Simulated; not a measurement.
**NaScSe2: a short molecular-dynamics run**

Aim: set NaScSe2 (a distorted structure, 8 atoms, not relaxed) in motion for 20 steps of 1 fs under a Langevin thermostat at 2000 K, and see how temperature, energy and positions respond.

All numbers below are computed with an electronic-structure code (DFT PBE, plane waves, PAW, scalar-relativistic, no spin polarisation).

## (1) Starting point

The cell holds 8 atoms (Na2Sc2Se4): a = 6.939 Å, b = 4.002 Å, c = 7.432 Å, α = 105.52°, β = 99.01°, γ = 90.55°.

Structure file:

```
Na Sc Se
1.0
     6.02556    3.44063   -0.01299
    -2.01746    3.45611    0.00027
    -0.00721   -2.30769    7.06504
Na Sc Se
2 2 4
Direct
  0.97785 0.01384 0.99008
  0.50039 0.51429 0.02359
  0.24177 0.73376 0.47151
  0.75802 0.22939 0.50505
  0.11570 0.31137 0.70968
  0.61821 0.87605 0.72688
  0.37448 0.14198 0.29163
  0.86433 0.63889 0.27912
```

## (2) The run

Input file input.yaml:

```yaml
crystal:
  lattice:
    - [6.025563, 3.440635, -0.012995]
    - [-2.017457, 3.456113, 0.00027]
    - [-0.007214, -2.307688, 7.065039]
  atoms:
    - { symbol: Na, position: [0.977851, 0.013845, 0.990079] }
    - { symbol: Na, position: [0.500391, 0.514287, 0.023586] }
    - { symbol: Sc, position: [0.241766, 0.73376, 0.471509] }
    - { symbol: Sc, position: [0.758018, 0.229392, 0.505054] }
    - { symbol: Se, position: [0.115702, 0.311368, 0.709682] }
    - { symbol: Se, position: [0.618213, 0.876054, 0.726875] }
    - { symbol: Se, position: [0.374481, 0.141979, 0.291628] }
    - { symbol: Se, position: [0.86433, 0.638892, 0.279124] }
kpoints:
  mp_grid: { grid: [2, 4, 2] }
magnetization:
  spin_polarized: false
scf:
  occupations: { method: fermi_dirac, width: 0.1 }
hamiltonian:
  pseudopotentials: { kind: paw }
  xc: pbe
basis:
  ecutwfc: 420
md:
  timestep: 1.0
  n_steps: 20
  ensemble: nvt_langevin
  temperature: 2000.0
  initial_velocities: maxwell_boltzmann
  seed: 848953
```

Started as:

```console
> dft run input.yaml --threads 2 --pin off --max-ram 2560MiB --backend cpu --events-out ev --progress --plain --runs-dir out
```

Log (excerpt; [...] marks lines left out):

```text
Warning: md: disabling space-group detection — thermal motion breaks the input geometry's symmetry, so no spatial operation reduces the k-mesh or symmetrises the density; time reversal is kept, so that k and −k are solved as one point where they differ and the mesh holds both, and exact [...]
Warning: RAYON_NUM_THREADS=2 ignored (pool sized by the plan → 2); use --threads N
[...]
Pseudopotentials: kind: paw
Pseudopotential: Na, paw, valence charge 9, recommended cutoff 420 eV (normal), Na.paw
Pseudopotential: Sc, paw, valence charge 11, recommended cutoff 420 eV (normal), Sc.paw
Pseudopotential: Se, paw, valence charge 16, recommended cutoff 420 eV (normal), Se.paw
Functional definition: PBE
[...]
Crystal: 8 atoms, lattice volume = 196.113 Å³
Basis set: ecut = 420 eV, 3865 PW (Γ), exchange–correlation on 96×54×100 points (8 copies of the dense FFT grid, shifted against one another)
Bands: 63, of which v1, the nominal top of the filled ones, is band 52 counted from 1 (51 counted from 0)
Symmetry: 1 space group operations
k-points: 12 of 16 (time reversal used)
[...]
SCF iter   1: F=—  HF=-29133.120186 eV  |F-HF|=—  |Δ(HF+E_count)|=         —  Δρ=7.51e-4  dr2=1.12e-3  ethr=1.77e-3  ⟨swp⟩=5.8  Hψ=2746  notcnv=0
[...]
md step     0: t =     0.00 fs  T =  1750.0 K  F+E_penalty+E_count = -29133.11992221 eV  E_kin = 1.809640 eV  (9 SCF iters)
[...]
md step     6: t =     6.00 fs  T =  1607.4 K  F+E_penalty+E_count = -29133.04352411 eV  E_kin = 1.662134 eV  (5 SCF iters)
[...]
md step     7: t =     7.00 fs  T =  1565.7 K  F+E_penalty+E_count = -29133.02369678 eV  E_kin = 1.619070 eV  (5 SCF iters)
[...]
SCF iter   2: F=—  HF=-29133.004735 eV  |F-HF|=—  |Δ(HF+E_count)|=   1.49e-6  Δρ=4.13e-5  dr2=2.04e-6  ethr=1.24e-8  ⟨swp⟩=2.0  Hψ=1132  notcnv=0  defer=3
```

## (3) More of the same log

The log, continued (excerpt; [...] marks lines left out):

```text
SCF iter   3: F=—  HF=-29133.004735 eV  |F-HF|=—  |Δ(HF+E_count)|=   1.88e-7  Δρ=5.46e-6  dr2=8.18e-8  ethr=1.96e-9  ⟨swp⟩=2.0  Hψ=1049  notcnv=0  defer=3
[...]
md step     8: t =     8.00 fs  T =  1587.2 K  F+E_penalty+E_count = -29133.00473477 eV  E_kin = 1.641248 eV  (5 SCF iters)
[...]
md step    11: t =    11.00 fs  T =  1353.1 K  F+E_penalty+E_count = -29132.95558868 eV  E_kin = 1.399165 eV  (5 SCF iters)
[...]
md step    14: t =    14.00 fs  T =  1397.1 K  F+E_penalty+E_count = -29132.89721566 eV  E_kin = 1.444750 eV  (5 SCF iters)
[...]
md step    17: t =    17.00 fs  T =  1326.7 K  F+E_penalty+E_count = -29132.82947462 eV  E_kin = 1.371933 eV  (5 SCF iters)
[...]
md step    19: t =    19.00 fs  T =  1339.3 K  F+E_penalty+E_count = -29132.78756440 eV  E_kin = 1.384932 eV  (5 SCF iters)
[...]
md step    20: t =    20.00 fs  T =  1272.2 K  F+E_penalty+E_count = -29132.77038411 eV  E_kin = 1.315538 eV  (8 SCF iters)
SCF converged after 8 iterations
Free energy (F): -29132.770384 eV
[...]
E sigma→0 (E₀):  -29132.769864 eV
Entropy (-TS):   -0.001041 eV (-0.130 meV/atom)
Fermi energy:    7.239590 eV
[...]
--- Forces (eV/Å), atoms counted from 1 ---
  atom   1  Na     0.12923454    -0.18448054     0.25995178
  atom   2  Na     0.27591526     0.12818472    -0.52157841
  atom   3  Sc    -0.35721174    -1.10827920     1.94341328
  atom   4  Sc     0.54795816     0.10660617     0.87655889
  atom   5  Se    -0.01859008     0.52884487    -0.90605818
  atom   6  Se    -0.77033821    -0.09597789    -0.57359118
  atom   7  Se    -0.02499224     0.77283508    -0.96080443
  atom   8  Se     0.21802529    -0.14773575    -0.11788818
[...]
--- MD trajectory: 20 steps, t = 0.0 → 20.0 fs ---
  final state: T = 1272.2 K   F+E_penalty+E_count = -29132.77038411 eV   E_kin = 1.315538 eV
```

Run time: 77 s. Hardware: 2 threads of Intel Xeon Platinum 8488C (Sapphire Rapids), shared host; peak memory 0.61 GiB.

## (4) The trajectory

The trajectory, every 2 steps (energies from step 0); msd is the mean square displacement from the start, the centre of mass held:

```csv
time (fs),T (K),potential energy change (meV/atom),msd Na (Å²),msd Sc (Å²),msd Se (Å²)
0.0,1750,0.0,0.000,0.000,0.000
2.0,1639,1.5,0.001,0.000,0.000
4.0,1590,4.8,0.003,0.001,0.001
6.0,1607,9.5,0.005,0.003,0.002
8.0,1587,14.4,0.009,0.006,0.003
10.0,1541,18.7,0.013,0.009,0.005
12.0,1266,22.6,0.018,0.013,0.007
14.0,1397,27.8,0.024,0.016,0.010
16.0,1295,33.6,0.029,0.020,0.012
18.0,1396,39.1,0.034,0.024,0.015
20.0,1272,43.7,0.040,0.029,0.018
```

time (fs), T (K) and a bar:
```
      0.0       1750 ##############################
      1.0       1634 #######################
      2.0       1639 #######################
      3.0       1498 ##############
      4.0       1590 ####################
      5.0       1658 ########################
      6.0       1607 #####################
      7.0       1566 ###################
      8.0       1587 ####################
      9.0       1572 ###################
     10.0       1541 #################
     11.0       1353 #####
     12.0       1266 
     13.0       1383 #######
     14.0       1397 ########
     15.0       1399 ########
     16.0       1295 ##
     17.0       1327 ####
     18.0       1396 ########
     19.0       1339 #####
     20.0       1272
```

## (5) Positions and forces

Extended XYZ, with forces in eV/Å:

```xyz
8
Lattice="6.026 3.441 -0.013 -2.017 3.456 0.000 -0.007 -2.308 7.065" Properties=species:S:1:pos:R:3:forces:R:3 pbc="T T T" time_fs=2.0 T=1639 dE=0.0117
Na    5.858    1.126    6.971    0.175   -0.056    0.051
Na    1.945    3.435    0.170   -0.023   -0.032   -0.425
Sc   -0.038    2.294    3.324   -0.182   -0.268    1.270
Sc    4.087    2.246    3.548   -0.230    0.013    0.605
Se    0.067   -0.170    5.021   -0.090    0.418   -0.262
Se    1.970    3.468    5.116   -0.124   -0.283   -0.638
Se    1.967    1.103    2.064    0.185    0.189   -0.599
Se    3.920    4.545    1.965    0.290    0.020   -0.002
8
Lattice="6.026 3.441 -0.013 -2.017 3.456 0.000 -0.007 -2.308 7.065" Properties=species:S:1:pos:R:3:forces:R:3 pbc="T T T" time_fs=5.0 T=1658 dE=0.0564
Na    5.858    1.119    6.955    0.166   -0.067    0.068
Na    1.897    3.417    0.178    0.056   -0.006   -0.448
Sc   -0.046    2.317    3.316   -0.205   -0.431    1.473
Sc    4.067    2.257    3.526   -0.119    0.024    0.765
Se    0.070   -0.181    5.036   -0.107    0.419   -0.362
Se    1.996    3.455    5.104   -0.211   -0.256   -0.663
Se    1.962    1.096    2.076    0.178    0.345   -0.733
Se    3.925    4.557    1.967    0.243   -0.027   -0.100
8
Lattice="6.026 3.441 -0.013 -2.017 3.456 0.000 -0.007 -2.308 7.065" Properties=species:S:1:pos:R:3:forces:R:3 pbc="T T T" time_fs=8.0 T=1587 dE=0.1152
Na    5.856    1.111    6.949    0.167   -0.074    0.081
Na    1.864    3.395    0.185    0.111    0.019   -0.471
Sc   -0.052    2.340    3.312   -0.219   -0.624    1.667
Sc    4.047    2.271    3.505    0.003    0.034    0.895
Se    0.070   -0.194    5.055   -0.092    0.427   -0.469
Se    2.027    3.445    5.089   -0.317   -0.250   -0.669
Se    1.962    1.087    2.085    0.141    0.525   -0.855
Se    3.932    4.568    1.970    0.207   -0.057   -0.178
8
Lattice="6.026 3.441 -0.013 -2.017 3.456 0.000 -0.007 -2.308 7.065" Properties=species:S:1:pos:R:3:forces:R:3 pbc="T T T" time_fs=10.0 T=1541 dE=0.1494
Na    5.853    1.107    6.946    0.167   -0.082    0.097
Na    1.841    3.379    0.192    0.143    0.038   -0.485
Sc   -0.054    2.354    3.317   -0.228   -0.714    1.737
Sc    4.034    2.277    3.493    0.082    0.044    0.946
Se    0.070   -0.203    5.070   -0.081    0.442   -0.533
Se    2.048    3.436    5.080   -0.391   -0.240   -0.664
Se    1.962    1.086    2.091    0.112    0.587   -0.899
Se    3.936    4.576    1.969    0.196   -0.077   -0.200
8
Lattice="6.026 3.441 -0.013 -2.017 3.456 0.000 -0.007 -2.308 7.065" Properties=species:S:1:pos:R:3:forces:R:3 pbc="T T T" time_fs=12.0 T=1266 dE=0.1811
Na    5.852    1.105    6.941    0.164   -0.095    0.122
Na    1.818    3.363    0.200    0.176    0.056   -0.497
Sc   -0.058    2.365    3.325   -0.229   -0.789    1.780
Sc    4.021    2.281    3.483    0.155    0.055    0.979
Se    0.070   -0.211    5.085   -0.069    0.459   -0.596
Se    2.066    3.426    5.074   -0.461   -0.225   -0.656
Se    1.963    1.085    2.095    0.071    0.632   -0.917
Se    3.938    4.583    1.971    0.193   -0.094   -0.214
8
Lattice="6.026 3.441 -0.013 -2.017 3.456 0.000 -0.007 -2.308 7.065" Properties=species:S:1:pos:R:3:forces:R:3 pbc="T T T" time_fs=15.0 T=1399 dE=0.2463
Na    5.857    1.098    6.927    0.158   -0.117    0.171
Na    1.789    3.342    0.215    0.218    0.079   -0.516
Sc   -0.060    2.384    3.331   -0.281   -0.971    1.889
Sc    4.001    2.280    3.479    0.310    0.096    0.962
Se    0.070   -0.220    5.111   -0.042    0.473   -0.705
Se    2.093    3.406    5.065   -0.577   -0.193   -0.624
Se    1.962    1.080    2.101    0.021    0.756   -0.978
Se    3.940    4.592    1.972    0.194   -0.124   -0.200
8
Lattice="6.026 3.441 -0.013 -2.017 3.456 0.000 -0.007 -2.308 7.065" Properties=species:S:1:pos:R:3:forces:R:3 pbc="T T T" time_fs=18.0 T=1396 dE=0.3125
Na    5.866    1.096    6.916    0.146   -0.157    0.228
Na    1.767    3.325    0.224    0.251    0.106   -0.526
Sc   -0.062    2.400    3.338   -0.332   -1.073    1.948
Sc    3.983    2.282    3.476    0.451    0.111    0.930
Se    0.074   -0.233    5.141   -0.020    0.505   -0.840
Se    2.118    3.384    5.064   -0.692   -0.140   -0.607
Se    1.959    1.082    2.102   -0.011    0.790   -0.979
Se    3.940    4.600    1.971    0.207   -0.142   -0.155
8
Lattice="6.026 3.441 -0.013 -2.017 3.456 0.000 -0.007 -2.308 7.065" Properties=species:S:1:pos:R:3:forces:R:3 pbc="T T T" time_fs=20.0 T=1272 dE=0.3495
Na    5.877    1.094    6.912    0.129   -0.184    0.260
Na    1.749    3.314    0.226    0.276    0.128   -0.522
Sc   -0.063    2.409    3.345   -0.357   -1.108    1.943
Sc    3.970    2.287    3.476    0.548    0.107    0.877
Se    0.080   -0.242    5.158   -0.019    0.529   -0.906
Se    2.135    3.369    5.065   -0.770   -0.096   -0.574
Se    1.956    1.086    2.104   -0.025    0.773   -0.961
Se    3.939    4.604    1.970    0.218   -0.148   -0.118
```

## (6) Outcome

| quantity | value |
| --- | --- |
| length | 20 steps of 1 fs |
| temperature, first and last step | 1750 and 1272 K |
| temperature, second half | mean 1361 K, from 1266 to 1541 K |
| potential energy, second half | +31 meV/atom from the start |
| mean square displacement, second half | Na 0.026, Sc 0.019, Se 0.011 Å² |

**Reading.** Against a set 2000 K the second half averages 1361 K with a spread of 74 K (in equilibrium 8 atoms would scatter by about 577 K, over a far longer run). The farthest move is 0.27 Å, against a mean nearest distance of 2.7 Å at the start: no atom has changed site so far. Averages from a run of 20 fs with 8 atoms are rough. The k-mesh is coarse.
